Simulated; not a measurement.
# YRe2, a known structure type with other elements, at an estimated volume

```
Y Re
1.0
     0.00000    3.08105    3.08105
     3.08105    0.00000    3.08105
     3.08105    3.08105    0.00000
Y Re
1 2
Direct
  0.00000 0.00000 0.00000
  0.25000 0.25000 0.25000
  0.75000 0.75000 0.75000
```

Level: PBE, no spin polarisation; 420 eV; 9×9×9 Γ-centred mesh; fermi-dirac occupations (width 0.1 eV); the program, fixed geometry.

Charges: Bader charges in e: Y +0.93, Re -0.46. In the mean Y gives up most and Re takes most.
Forces: The forces vanish by the symmetry of the sites.
Contacts: Y–Re at 2.67 Å: least valence density 0.39 e/Å³ and ELF 0.22 there. Re–Re at 3.08 Å: least valence density 0.30 e/Å³ and ELF 0.46 there. These are pseudo-fields; inside the PAW spheres they differ from the all-electron ones.
Formation energy: 2.14 eV an atom against the elements' usual phases (free molecules for gases, crystals otherwise, with no correction for O₂ or N₂), so at this geometry it isn't bound against them. Relaxing would lower it.
Stress: The pressure is 11.5 GPa (compression positive), so with the atoms held at these fractions the cell would first expand.
Electronic structure: It is a metal, with about 5.7 states/eV a cell as the mean within 0.25 eV of the Fermi level, mostly Re d (81 %).

Origin: a known structure type with other elements, at an estimated volume, so it need not be a known compound. Caveats: many states at the Fermi level without spin polarisation, so a magnetic state may lie lower.

Timing: the run behind this (3 atoms in its input) took 29 s (wall time) on one thread (processor not recorded). The command was `dft run input.yaml --threads 1 --pin off --max-ram 2560MiB --backend cpu --events-out ev --progress --plain --runs-dir out`. The program was a development build.
